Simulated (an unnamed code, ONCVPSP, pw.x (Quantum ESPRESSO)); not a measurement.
# Equation-of-state test of one ONCV potential (tin (Sn))

```json
{
 "Element": "Sn",
 "Generator": "ONCVPSP 4.0.1.1 (patched build)",
 "Type": "optimised norm-conserving Vanderbilt (ONCV)",
 "Functional": "PBE",
 "Relativity": "scalar-relativistic",
 "Frozen core": "[Kr] 4d10",
 "Valence charge": "4",
 "Reference configuration": "5s2 5p2",
 "Partial waves": "5s: rc 1.75 bohr, ncon 4, nbas 7, qcut 2.9 1/bohr, 2 projectors, debl 2.1 Ha; 5p: rc 2.70 bohr, ncon 4, nbas 7, qcut 2.5 1/bohr, 1 projector; d scattering state at 0.36 Ha: rc 2.45 bohr, ncon 4, nbas 9, qcut 3.8 1/bohr, 1 projector",
 "Local potential": "polynomial inside 1.65 bohr (lpopt 4, dvloc0 5.5 Ha)",
 "Core correction": "polynomial model core, fcfact 0.65"
}
```

Atomic tests: cutoffs needed: 11 Ha and 26 Ha (the cutoffs (Ha) at which the residual kinetic energy of the hardest occupied pseudo-wave falls to 1 and 0.1 mHa per electron); ghost test: no bound ghost flagged; GHOST(+) flagged for s at 126.4 eV, s at 422.7 eV; largest excitation error: -376 meV (all-electron minus pseudo) for 5s1 5p0, out of 4 test configurations.

Crystal test: diamond Sn in pw.x 7.5, no spin, 8³ k-points, Fermi–Dirac smearing 0.01 Ry, cutoffs 60/240 Ry. The reference is all-electron LAPW (unnamed code) with the same functional, mesh and smearing; V0 and B0 come from Birch–Murnaghan fits to the pressures at five volumes. Errors are pseudo minus all-electron; Δ is the rms difference of the E(V) curves that follow from these fits, minima aligned, over ±6 % about the mean V0. Mesh and smearing are coarse, so the numbers serve the comparison and aren't converged zero-temperature values; the lattice is a test structure that the element need not adopt.

All-electron: a0 = 6.661 Å (V0 = 36.95 Å³/atom), B0 = 35.1 GPa.

**Question.** How far does the potential miss the all-electron equation of state?

**Answer.** mean pressure error (GPa): -0.92; a0 (Å): 6.604; a0 error (%): -0.86; B0 error (%): +5.5; Δ (meV/atom): 7.5. This is a poor potential for the solid.

```json
{"V (Å³/atom)": "34.936", "P all-electron (GPa)": "2.25", "P pseudo (GPa)": "1.19"}
{"V (Å³/atom)": "35.856", "P all-electron (GPa)": "1.13", "P pseudo (GPa)": "0.15"}
{"V (Å³/atom)": "36.775", "P all-electron (GPa)": "0.16", "P pseudo (GPa)": "-0.75"}
{"V (Å³/atom)": "37.694", "P all-electron (GPa)": "-0.67", "P pseudo (GPa)": "-1.53"}
{"V (Å³/atom)": "38.614", "P all-electron (GPa)": "-1.39", "P pseudo (GPa)": "-2.19"}
```

**Question.** At the middle volume, how do free energy and pressure move when the wave cutoff is lowered (ecutrho kept at four times it)?

**Answer.**

| cutoff (Ry) | shift of F (meV/atom) | shift of P (GPa) |
| --- | --- | --- |
| 27 | +37.7 | -0.11 |
| 36 | +19.4 | -0.22 |
| 48 | +1.8 | -0.06 |

The run at the middle volume (29 k-points, 7 iterations) took about 31 s on one core of a shared host (Neoverse-N1, 64 threads, 124 GiB, load 58).
